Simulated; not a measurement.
Theory: DFT PBE, scalar-relativistic, plane waves, PAW. Settings: cutoff 420 eV, Γ-centred meshes spaced at most about 0.3 Å⁻¹, and about 0.25 Å⁻¹ or finer for metals (2π included), Gaussian smearing. No spin polarisation.

Temperature and zero-point effects are left out.

Question: Order these relaxed structures of Mo2Br by energy, lowest first, with the energy over the lowest of them.
A. Space group P6_3/mmc (No. 194), hexagonal, a = 3.280 Å, c = 12.552 Å. Around Mo lie 3 Mo at 2.47 Å, 3 Br at 3.02 Å and 6 Mo at 3.28 Å; around Br lie 6 Mo at 3.02 Å and 6 Br at 3.28 Å.
B. Space group Fd-3m (No. 227), cubic, a = 7.629 Å. Mo has 6 Mo at 2.70 Å and 6 Br at 3.16 Å; around Br lie 12 Mo at 3.16 Å and 4 Br at 3.30 Å.

Answer: A (0 meV/atom), B (877 meV/atom). Counting Br atoms around Mo (those within 1.25 times the shortest such distance or 1.15 times the sum of covalent radii, 1.27 where that leaves under three): A has Mo 3; B has Mo 6. Both come from invented guesses. Even the lowest of the cells shown lies +0.37 eV/atom against the elements.

Cells relaxed within their symmetry can be saddle points. Some types were kept out of the candidates beforehand, so the set may lack a known form.
